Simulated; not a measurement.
**What internal relaxation does to the elastic constants of Ga2PN**

Theory: DFT PBEsol, scalar-relativistic, plane waves, PAW. Settings: 420 eV plane-wave cutoff, Γ-centred 12×12×12 mesh, Fermi-Dirac smearing of 0.15 eV. No spin polarisation.

The cell, relaxed at this level:
```
CELL_PARAMETERS angstrom
1.75426 1.01283 5.83517
-1.75426 1.01283 5.83517
0.00000 -2.02565 5.83517
ATOMIC_POSITIONS crystal
Ga 0.01089 0.01089 0.01089
Ga 0.48692 0.48692 0.48692
P 0.87674 0.87674 0.87674
N 0.37545 0.37545 0.37545
```

The cell was built by swapping an element in a database structure (itself possibly hypothetical) and relaxing; it need not be the stable form of this composition. In a metal, frequencies and elastic constants depend on the k mesh and the smearing, soft modes and shear constants most. Spin polarisation was left out, and a magnetic state may lie lower. A semilocal functional can close a gap that the real compound has.

Clamped-ion constants (GPa, Voigt order; atoms follow the strain homogeneously):
```
227.8  59.0  46.6 -38.2   0.0   0.0
 59.0 227.8  46.6  38.2   0.0   0.0
 46.6  46.6 289.4   0.0   0.0   0.0
-38.2  38.2   0.0  70.4   0.0   0.0
  0.0   0.0   0.0   0.0  70.4 -38.2
  0.0   0.0   0.0   0.0 -38.2  84.4
```

Q: What are the constants once the atoms relax in each strained cell?

A:
C11 = 187.6, C12 = 69.1, C13 = 60.6, C14 = -19.7, C22 = 187.6, C23 = 60.6, C24 = 19.7, C33 = 247.1, C44 = 53.7, C55 = 53.7, C56 = -19.7, C66 = 59.2 GPa; the others vanish.
The Voigt shear modulus goes from 84.6 to 62.1 GPa and the Voigt bulk modulus from 116.6 to 111.4 GPa. Relaxation subtracts ΛᵀK⁻¹Λ/V, with Λ the forces that a strain puts on the atoms and K the zone-centre force constants. At a stable cell this can only lower the diagonal constants, and it acts only for strains that share their symmetry with an optical mode; elsewhere, and where the coupling is weak, the constants hardly move.

Cost: 2 runs of about 43 core-minutes in all, on Intel Xeon 6975P-C (Granite Rapids), Arm Neoverse V2 (shared hosts).